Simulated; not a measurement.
An input (plane waves, PAW) for LuTe in the rocksalt structure that has something wrong with it:

```yaml
crystal:
  lattice:
    - [0.0, 3.0229175045, 3.0229175045]
    - [3.0229175045, 0.0, 3.0229175045]
    - [3.0229175045, 3.0229175045, 0.0]
  atoms:
    - { symbol: Lu, position: [0.5, 0.5, 0.5] }
    - { symbol: Te, position: [0.0, 0.0, 0.0] }
basis:
  ecutwfc: 420
  ecutrho_ratio: 4
kpoints:
  mp_grid: { grid: [10, 10, 10] }
hamiltonian:
  xc: pbe
  hubbard: { sites: [{ species: Te, l: p, u_eff: 20.0 }] }
scf:
  occupations: { method: gaussian, width: 0.05 }
  max_iter: 75
output:
  forces: true
  stress: true
```

Launched as:
```sh
dft run input.yaml --threads 2 --pin off --max-ram 3072MiB --backend cpu --events-out ev --progress --plain --runs-dir out
```

What the program printed:

SCF trace (energy estimate counted from the last row):
```
iteration   ΔE (eV)  density residual (eV)
        1     1.983                9.11e-1
        2     1.036                2.24e-1
        3     0.026                2.20e-1
        4    -0.052                1.22e-1
        5    -0.014                3.77e-2
        6  -7.6e-04                3.78e-3
        7   2.3e-04                7.36e-5
        8   8.0e-06                9.98e-6
        9   1.0e-06                1.06e-6
       10     0.000                6.82e-8
```

```
SCF 1 converged in 10 iterations: F = -21705.760926 eV  dr2 = 6.82e-8
SCF converged after 10 iterations
Free energy (F): -21705.760926 eV
E sigma→0 (E₀):  -21705.760397 eV
Entropy (-TS):   -0.001059 eV (-0.529 meV/atom)
Fermi energy:    13.752741 eV
--- Forces (eV/Å), atoms counted from 1 ---
  atom   1  Lu     0.00000000     0.00000000     0.00000000
  atom   2  Te     0.00000000     0.00000000     0.00000000
--- Stress (GPa, compression-positive) ---
       14.551496       0.000000       0.000000
        0.000000      14.551496       0.000000
        0.000000       0.000000      14.551496
  P = ⅓ Tr σ = 14.5515 GPa (145.515 kbar)
```

What is wrong with it?

An enormous U. Against the sound input: hamiltonian.hubbard: {"sites": [{"species": "Te", "l": "p", "u_eff": 20.0}]} (the cap on iterations is only a precaution).

The run converged all the same; its pressure of 15 GPa shows the fault against the sound run's. Run time: 2.1 s on 2 threads of Intel(R) Xeon(R) 6975P-C (Granite Rapids), on a shared host, peak memory 0.47 GiB. The run before the change (PBE, 420 eV, 10×10×10 mesh) gave:

```tsv
run	P (GPa)	gap on the mesh (eV)	cell moment (μB)	largest force component (eV/Å)
sound	0.0	metal	–	0.000
spoiled	14.6	metal	–	0.000
```

The start was a prototype's sites filled with these elements; the Crystallography Open Database holds the compound in this structure.

Of that run: The cell is a metal with an odd number of electrons, and spin polarisation wasn't tried.
